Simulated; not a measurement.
## Relaxing Ga3S

Computed with an electronic-structure code, DFT PBE, scalar-relativistic, plane waves, PAW. Cutoff 420 eV, Γ-centred k mesh, Gaussian smearing, no spin polarisation in the final step.

The start puts Ga3S on the anti-AlF3 structure type (R-3c, No. 167), with S in place of Al, Ga in place of F, at a guessed volume.

```yaml
crystal:
  lattice:
    - [3.02451, 1.74620, 5.08990]
    - [-3.02451, 1.74620, 5.08990]
    - [0.00000, -3.49241, 5.08990]
  atoms:
    - { symbol: Ga, position: [0.17750, 0.32250, 0.75000] }
    - { symbol: Ga, position: [0.75000, 0.17750, 0.32250] }
    - { symbol: Ga, position: [0.32250, 0.75000, 0.17750] }
    - { symbol: Ga, position: [0.82250, 0.67750, 0.25000] }
    - { symbol: Ga, position: [0.25000, 0.82250, 0.67750] }
    - { symbol: Ga, position: [0.67750, 0.25000, 0.82250] }
    - { symbol: S, position: [0.50000, 0.50000, 0.50000] }
    - { symbol: S, position: [0.00000, 0.00000, 0.00000] }
```

Steps on the 6×6×6 mesh (8 atoms). 10 of 10 steps are shown, and the free energy counts from the last. Trial steps that were taken back and renewals of the plane-wave basis can be among the rows.

```
step  ΔF (meV/atom) V (Å³/atom) P (GPa) largest force component (eV/Å)
   1         1134.3        20.16    22.71                           1.530
   2          665.4        22.99     8.99                           1.270
   3          435.2        24.27     3.77                           1.085
   4          266.7        24.84     0.44                           0.840
   5          145.1        24.54    -2.15                           0.587
   6           55.6        23.18    -3.32                           0.120
   7           34.0        21.41    -2.31                           0.564
   8            3.9        20.35    -1.02                           0.196
   9            0.0        19.87    -0.05                           0.006
  10            0.0        19.87    -0.06                           0.006
```

A final relaxation ran on a 6×6×6 mesh. The relaxed crystal, R-3c (No. 167):

```cif
data_structure
_symmetry_space_group_name_H-M 'R-3c:H'
_symmetry_Int_Tables_number 167
_cell_length_a 6.3706
_cell_length_b 6.3706
_cell_length_c 13.5676
_cell_angle_alpha 90.000
_cell_angle_beta 90.000
_cell_angle_gamma 120.000
_cell_volume 476.86
loop_
_atom_site_label
_atom_site_type_symbol
_atom_site_symmetry_multiplicity
_atom_site_Wyckoff_symbol
_atom_site_fract_x
_atom_site_fract_y
_atom_site_fract_z
_atom_site_occupancy
Ga1 Ga 18 e 0.92428 0.33333 0.08333 1
S1 S 6 b 0.33333 0.66667 0.16667 1
```

```json
{
 "Volume per atom": "19.87 Å³",
 "Density": "5.04 g/cm³",
 "Energy over the elements": "-0.09 eV/atom",
 "Gap on the 6×6×6 mesh": "0 eV (a metal)"
}
```

Formation energies are uncorrected and refer to the elements' standard structures at the same level.

The final run used a 6×6×6 mesh on its 8-atom cell and 0.10 eV smearing. For metals, differences of a few meV/atom aren't resolved.

Symmetry constrained the relaxation, so the result can be a saddle point.

Cost: 3 runs of about 3.9 core-minutes in all, on Arm Neoverse V2 (shared hosts).